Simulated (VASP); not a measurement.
## TePb: single point with r2SCAN

**Measured values to compare with.**

A printed reference work, monograph reports, for a bulk crystal of TePb at 4.2 K: band gap 0.19 eV (direct).

TePb:

```
CELL_PARAMETERS angstrom
0.00000 3.26791 3.26791
3.26791 0.00000 3.26791
3.26791 3.26791 0.00000
ATOMIC_POSITIONS crystal
Te 0.50000 0.50000 0.50000
Pb 0.00000 0.00000 0.00000
```

```json
{"Program": "VASP 6.6.1", "Task": "single point", "Functional": "r2SCAN", "Potentials or basis": "VASP PAW PBE potentials, release 64 (Te, Pb_d)", "Cutoff": "550 eV", "k mesh": "6 × 6 × 6", "Occupations": "tetrahedron", "Spin": "no spin polarisation"}
```

The pressure is 0.0 GPa and the band gap on the k mesh is 1.09 eV.

Levels at points of the mesh, in eV from the valence-band top:
| k point | band 8 | band 9 | band 10 | band 11 | band 12 | band 13 |
| --- | --- | --- | --- | --- | --- | --- |
| (0.00, 0.00, 0.00) | -1.35 | -1.35 | -1.35 | 4.32 | 4.32 | 4.32 |
| (0.50, 0.00, 0.00) | -0.90 | -0.90 | 0.00 | 1.09 | 1.51 | 1.51 |
| (0.50, 0.50, 0.00) | -4.41 | -2.76 | -2.76 | 3.74 | 5.71 | 5.71 |

Wall time 87 s on 1 thread of Intel Xeon 8481C, on a shared host, peak memory 0.22 GiB.

Measured gap of TePb: 0.19 eV (direct; 4.2 K; a printed reference work, monograph). This calculation gives 1.09 eV (+0.90 eV). Spin-orbit coupling on Pb, Te is left out. The value is that of r2SCAN on a finite k mesh, which can miss the band edges, without temperature or zero-point motion.

Caveat: the PAW data sets were made with another functional, which shifts forces and pressure a little; spin-orbit coupling is left out, which moves the levels of the heavy elements.
